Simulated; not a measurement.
The calculation used an electronic-structure code, DFT PBE, scalar-relativistic, plane waves, PAW. All cells share a 420 eV cutoff and Γ-centred k meshes spaced about 0.3 Å⁻¹ or finer (0.25 for metals, 2π included). No spin polarisation.

This relaxed Mg₃Se₄ cell comes from a structure search over trial cells.

```
Mg Se
1.0
     4.03615    0.00000    0.00000
    -2.01808    3.49541    0.00000
     0.00000    0.00000   11.26096
Mg Se
3 4
Direct
  0.00000 0.00000 0.00000
  0.66667 0.33333 0.71830
  0.33333 0.66667 0.28170
  0.33333 0.66667 0.86196
  0.66667 0.33333 0.13804
  0.00000 0.00000 0.39353
  0.00000 0.00000 0.60647
```

Question: Does it survive phonon and random-displacement tests?

Answer: As far as tested, yes. The phonons on a 2×2×1 q mesh of the computed 7-atom cell show no imaginary mode. After random moves of the atoms it relaxes back. The optical modes at Γ run from 40 to 288 cm⁻¹ without the long-range field that lifts LO modes in polar insulators, and the highest mode on the mesh lies at 290 cm⁻¹. Mg on a site of symmetry -3m is surrounded by 6 Se at 2.80 Å; around Mg on a site of symmetry 3m lie 3 Se at 2.65 Å and 3 Se at 2.84 Å; Se on its first site has 6 Mg at 2.80–2.84 Å; around Se on its second site lie 1 Se at 2.40 Å and 3 Mg at 2.65 Å.

Wall times, where recorded: PBE cell relaxation (7 atoms), 2.2 min on one thread; PBE phonon run, 29 min on 3 threads. They ran on Arm Neoverse V2. The times give a sense of scale, and aren't a controlled comparison. The hosts were shared with other jobs. The program was a development build.
